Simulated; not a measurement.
The elements of this relaxed trial crystal are hidden behind letters.

```
lattice vectors (Å)
   5.4784    0.0000    0.0000
   0.0000    5.4784    0.0000
   0.0000    0.0000    5.4784
fractional positions
X 0.5000 0.5000 0.5000
Z 0.0000 0.0000 0.0000
```

Method: DFT PBE, scalar-relativistic, plane waves, PAW. The final run on the 2-atom cell used 420 eV, a Γ-centred 8×8×8 mesh, 0.10 eV smearing and no spin polarisation.

```
Space group                              : Pm-3m (No. 221)
Conventional cell                        : a = 5.478 Å
Volume per atom                          : 82.21 Å³
Density                                  : 1.26 g/cm³
Formation energy                         : 0.00 eV/atom
Gap on the 8×8×8 mesh of the 2-atom cell : 0 eV (a metal)
```

Energies are uncorrected and count from the elements' standard states at the same level.

Q: X is an s-block element of period 4 and Z is an s-block element of period 5. Which elements are they?

A: X = K, Z = Rb, so the formula is KRb, here in the caesium chloride type. Density times volume gives a mean mass of 1.26 × 82.21/1.6605 = 62.4 u per atom, and this set has 62.3 u. Among the elements that the hints allow, noble gases aside, only these give it. K is surrounded by 8 Rb at 4.74 Å and 6 K at 5.48 Å; Rb has 8 K at 4.74 Å and 6 Rb at 5.48 Å.

Symmetry constrained the relaxation, so the result can be a saddle point.

Cost: 3 of the runs behind this (PBE cell relaxation; inputs of 2 atoms) took 3.8 to 13 s of wall time each, on one thread of Intel Xeon Platinum 8488C (Sapphire Rapids). Launch command: `dft run input.yaml --threads 1 --pin off --max-ram 2560MiB --backend cpu --events-out ev --progress --plain --runs-dir out`. The hosts were shared, so the times are rough. The program was a development build.
